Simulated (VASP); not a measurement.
# GaN: electric field gradients, by functional

GaN, P6_3mc (no. 186), 4 atoms in the cell.

| Functional | Vzz of N (V/Å²) | Vzz of Ga (V/Å²) |
|---|---|---|
| PBE | 0.82 | -2.23 |
| HSE06 | 0.90 | -2.23 |
| PBE0 | 0.91 | -2.23 |
| B3LYP | 0.75 | -2.23 |

## Input of the first row

INCAR:
```
SYSTEM = GaN
GGA      = PE             ! functional
PREC     = Accurate       ! precision mode
ENCUT    = 600            ! plane-wave cutoff, eV
EDIFF    = 1E-7           ! SCF threshold, eV
LREAL    = .False.        ! projectors in reciprocal space
LASPH    = .True.         ! aspherical terms in the spheres
ALGO     = Normal         ! electronic algorithm
NELM     = 120            ! most SCF steps
LWAVE    = .False.        ! write WAVECAR
LCHARG   = .False.        ! write CHGCAR
ISMEAR   = 0              ! smearing method
SIGMA    = 0.02           ! smearing width, eV
KPAR     = 4            
LEFG     = .True.       
QUAD_EFG = 171 20.44     
```

KPOINTS:
```
k-points
0
Gamma
  6 6 3
```

POSCAR:
```
GaN
1.0
    3.1800000000      0.0000000000      0.0000000000
   -1.5900000000      2.7539607840      0.0000000000
    0.0000000000      0.0000000000      5.1660000000
Ga N
2 2
Direct
    0.6666666667      0.3333333333      0.5000000000
    0.3333333333      0.6666666667      0.0000000000
    0.6666666667      0.3333333333      0.8750000000
    0.3333333333      0.6666666667      0.3750000000
```

Commands:
```
cat potpaw_PBE.64/Ga_d/POTCAR potpaw_PBE.64/N/POTCAR > POTCAR
mpirun -np 4 vasp_std > vasp.out
```

VASP 6.6.1 took 6.1 s on 4 cores (Intel Xeon 6975P-C (Granite Rapids)), a shared host.
